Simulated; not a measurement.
**Stability test of a KGaF3 cell**

Level of theory: DFT PBE, scalar-relativistic, plane waves, PAW. Settings: cutoff 420 eV, Γ-centred mesh 10×10×10 on the computed 5-atom cell, Gaussian smearing of 0.10 eV; no spin polarisation.

The cell below (5 atoms, Pm-3m (No. 221)) is relaxed within its symmetry. It is a trial structure, and others of KGaF3 can lie lower.

```
K Ga F
1.0
     4.29548    0.00000    0.00000
     0.00000    4.29548    0.00000
     0.00000    0.00000    4.29548
K Ga F
1 1 3
Direct
  0.00000 0.00000 0.00000
  0.50000 0.50000 0.50000
  0.00000 0.50000 0.50000
  0.50000 0.00000 0.50000
  0.50000 0.50000 0.00000
```

For the test it was strained at random by about 1.5 %, the atoms were moved at random (σ = 0.10 Å), and all was relaxed without symmetry on a coarse k mesh of 6×6×6 with 0.1 eV smearing. The unmoved cell, run with the same settings, is the reference; differences of a few meV/atom aren't resolved.

Question: Does it come back?

Answer: It returns to Pm-3m (No. 221) at a loose tolerance of 0.1 Å, within 1 meV/atom of the reference. No instability shows in this cell, though one random start can't exclude a very soft mode.

Symmetry holds off the tilts and polar distortions that many cubic perovskites undergo.

Cost: 3 runs of about 7.1 core-minutes in all, on Arm Neoverse N1 (shared hosts).